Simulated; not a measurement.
A crystal in the diamond structure was computed with r²SCAN (all-electron LAPW, point nucleus), no spin polarisation, no spin–orbit coupling, Fermi–Dirac smearing of 0.1 eV, k-spacing 0.17 to 0.19 Å⁻¹. It has a₀ = 5.776 Å and B₀ = 44 GPa.

Problem. Which is it?
A. Ga
B. O
C. P
D. Bi
E. Cl

Solution. A. The five: Ga 5.776 Å, 44 GPa; O 4.352 Å, 135 GPa; Cl 6.438 Å, 18.8 GPa; P 5.429 Å, 45 GPa; Bi 7.239 Å, 32 GPa.

Model structures, not the usual forms at ambient conditions (metastable or hypothetical): Ga, O, Cl, P, Bi. Spin–orbit coupling is left out, which matters for 6p elements such as Tl, Pb and Bi.
